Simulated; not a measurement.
# Re₃Bi: from a trial structure to a relaxed crystal

Level of theory: DFT PBE, scalar-relativistic, plane waves, PAW. Cutoff 420 eV, Γ-centred k mesh, Gaussian smearing, no spin polarisation in the final step.

The start puts Re₃Bi on the ReO3 structure type (Pm-3m, No. 221), with Bi in place of Re, Re in place of O, at a guessed volume.

```yaml
crystal:
  lattice:
    - [4.53503, 0.00000, 0.00000]
    - [0.00000, 4.53503, 0.00000]
    - [0.00000, 0.00000, 4.53503]
  atoms:
    - { symbol: Re, position: [0.50000, 0.00000, 0.00000] }
    - { symbol: Re, position: [0.00000, 0.50000, 0.00000] }
    - { symbol: Re, position: [0.00000, 0.00000, 0.50000] }
    - { symbol: Bi, position: [0.00000, 0.00000, 0.00000] }
```

Steps on the 4×4×4 mesh (4 atoms). 8 of 8 steps are shown, and the free energy counts from the last. Trial steps that were taken back and renewals of the plane-wave basis can be among the rows.

```
step  ΔF (meV/atom) V (Å³/atom) P (GPa)
   1         1098.1        23.32    55.29
   2          287.7        26.90    21.37
   3           50.2        29.77     6.59
   4           15.0        31.25     1.39
   5           13.3        31.73    -0.02
   6            0.5        31.73     0.62
   7            0.1        31.94     0.07
   8            0.0        31.94     0.06
```

A final relaxation ran on a 10×10×10 mesh. The relaxed crystal, Pm-3m (No. 221):

Space group Pm-3m (No. 221). a = 5.046 Å, b = 5.046 Å, c = 5.046 Å, α = 90.00°, β = 90.00°, γ = 90.00°
```csv
atom,site,symmetry,x,y,z
Re,3d,4/mm.m,0.5000,0.0000,0.0000
Bi,1a,m-3m,0.0000,0.0000,0.0000
```

```json
{"Volume per atom": "32.13 Å³", "Density": "9.92 g/cm³", "Energy over the elements": "4.51 eV/atom", "Gap on the 10×10×10 mesh": "0 eV (a metal)"}
```

The zero of energy is the elements' standard structures at the same level; no fitted shifts are applied.

The final run used a 10×10×10 mesh on its 4-atom cell and 0.10 eV smearing. For metals, differences of a few meV/atom aren't resolved. Spin–orbit coupling is left out.

Symmetry constrained the relaxation, so the result can be a saddle point.

Cost: 3 runs of about 1.1 core-minutes in all, on Arm Neoverse V2 (shared hosts).